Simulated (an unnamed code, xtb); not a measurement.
**Ligand exchange: SnH3Br + CHF3 → SnH3F + CHBrF2**

Species: SnH3Br `[Br][SnH3]`, singlet; CHF3 `FC(F)F`, singlet; SnH3F `[F][SnH3]`, singlet; CHBrF2 (bromodifluoromethane) `FC(F)Br`, singlet. The partners trade Br for F: Sn–Br and C–F bonds give way to Sn–F and C–Br.

Shapes, held fixed at every level: PBE0-D4/def2-TZVP. Programs: unnamed code, xtb 6.7.1. The zero-point and thermal change to 298 K, harmonic and unscaled (PBE0-D4/def2-TZVP), is -3.7 kJ/mol.

Q: Estimate ΔH(298 K) of this reaction.

A: The highest level, CCSD(T)/def2-TZVPP, gives ΔH(298 K) = +86.4 kJ/mol; the levels span +81.5 to +111.2. The column of differences is taken from that level and isn't an error. No measured value is set beside it here. For atoms past krypton def2 sets carry core potentials with scalar relativity. Relativity is left out for Br. Outer-core shells of Br, Sn are correlated, in sets that cover them unevenly. Core time is wall time times threads, on shared x86 and Arm servers, and rough.

```
               level                    kind  ΔH(298 K) (kJ/mol)  less CCSD(T)/def2-TZVPP core time (sum over the molecules)
            GFN2-xTB          semi-empirical              +101.4                    +15.0                                  –
    SPW92/def2-TZVPP                     LDA               +85.4                     -1.0                              7.4 s
r2SCAN-D4/def2-TZVPP                meta-GGA               +81.5                     -4.9                               29 s
 BHLYP-D4/def2-TZVPP           global hybrid               +95.6                     +9.2                               16 s
  PBE0-D4/def2-TZVPP           global hybrid               +89.0                     +2.6                               15 s
  wB97X-V/def2-TZVPP  range-separated hybrid               +83.6                     -2.8                               46 s
        MP2/def2-SVP     perturbation theory              +111.2                    +24.8                                  –
      MP2/def2-TZVPP     perturbation theory               +85.1                     -1.3                                  –
  CCSD(T)/def2-TZVPP   coupled cluster or CI               +86.4                      0.0                              2 min
```

Time and hardware: wall time, on various AMD EPYC, Arm Neoverse and Intel Xeon processors (where recorded). For example: CCSD(T)/def2-SVP single point in the unnamed code (4 runs, 5 atoms), 0.5 to 1.5 s each on 2 to 4 threads; wB97X-V/def2-TZVPP single point in the unnamed code (4 runs, 5 atoms), 1.8 to 6.5 s each on 2 to 4 threads; PBE0-D4/def2-TZVP vibrational analysis in the unnamed code (4 runs, 5 atoms), 11 to 31 s each on 2 to 4 threads. This isn't a like-for-like benchmark. Some hosts were shared, and the unnamed code was a development build.
